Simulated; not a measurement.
**Electron–phonon coupling and T_c of ZrRu — the program, plane waves and PAW**

Space group Pm-3m (No. 221), 2 atoms in the cell of the first input below: a = 3.270 Å, b = 3.270 Å, c = 3.270 Å, α = 90.00°, β = 90.00°, γ = 90.00°.

The cell was built from a prototype of a structure type listed for this compound, relaxed without spin–orbit coupling to zero pressure (pressure 0.0 GPa with this functional, without spin–orbit coupling). Functional: PBE.

Input:

```yaml
crystal:
  lattice:
    - [3.2703753273, 0.0, 0.0]
    - [0.0, 3.2703753273, 0.0]
    - [0.0, 0.0, 3.2703753273]
  atoms:
    - { symbol: Zr, position: [0.0, 0.0, 0.0] }
    - { symbol: Ru, position: [0.5, 0.5, 0.5] }
basis:
  ecutwfc: 420
  ecutrho_ratio: 4
kpoints:
  mp_grid: { grid: [10, 10, 10] }
hamiltonian:
  xc: pbe
scf:
  occupations: { method: methfessel_paxton, width: 0.2 }
output: {}
phonons:
  supercell: [2, 2, 2]
  qpath:
    path:
      - [[0.0, 0.0, 0.0], [0.0, 0.5, 0.0], [0.5, 0.5, 0.0], [0.0, 0.0, 0.0], [0.5, 0.5, 0.5], [0.0, 0.5, 0.0]]
      - [[0.5, 0.5, 0.5], [0.5, 0.5, 0.0]]
    npoints: 6
  electrical_resistivity: { mesh: [20, 20, 20], temperatures: [50, 100, 200, 300, 500] }
  superconductivity: { mesh: [20, 20, 20], eliashberg_equations: false }
```

```bash
dft run input.yaml --threads 8 --pin off --max-ram 15360MiB --backend cpu --events-out ev --progress --plain --runs-dir out
```

Time: 31 s on 8 threads of Arm Neoverse V2, with other jobs on the host, peak memory 2.3 GiB.

On the finest mesh λ = 0.2021, ω_log = 18.728 meV, N(E_F) = 0.503 states per eV, spin and cell. λ by mesh: 20×20×20 0.202, 10×10×10 0.184, 5×5×5 0.152. ω_log by mesh: 18.73, 20.22, 21.05 meV.

What T_c does McMillan's formula in the Allen–Dynes form give for μ* = 0.10?

T_c = (ω_log/1.2) exp[−1.04(1+λ)/(λ − μ*(1+0.62λ))] = (217.33 K/1.2) × exp(−1.2502/0.0896) = a value under 10^-3 K, that is no superconductivity at this level.

Caveats: small supercell, couplings not converged in it.

ZrRu comes out as a weak-coupling metal: λ is only 0.2021, not far above the value at which the Coulomb repulsion would cancel the phonon attraction. The likely reason is band filling. With four valence electrons from Zr and eight from Ru, the average is six per atom, which in bcc-derived structures places the Fermi level near the pseudogap between bonding and antibonding d states, as in the group 6 metals. The modest N(E_F) of 0.503 states per eV, spin and cell fits this picture, since few states are available for pairing.

As the mesh is refined, λ rises while ω_log falls, which suggests that the finer sampling adds coupling weight at low frequencies, where each phonon counts most towards λ. The drift has not levelled off, and so close to the cancellation point T_c depends exponentially on small changes in λ or μ*. The result therefore supports weak phonon-mediated pairing rather than a specific transition temperature, and a tiny but finite T_c is not proof that superconductivity is absent.
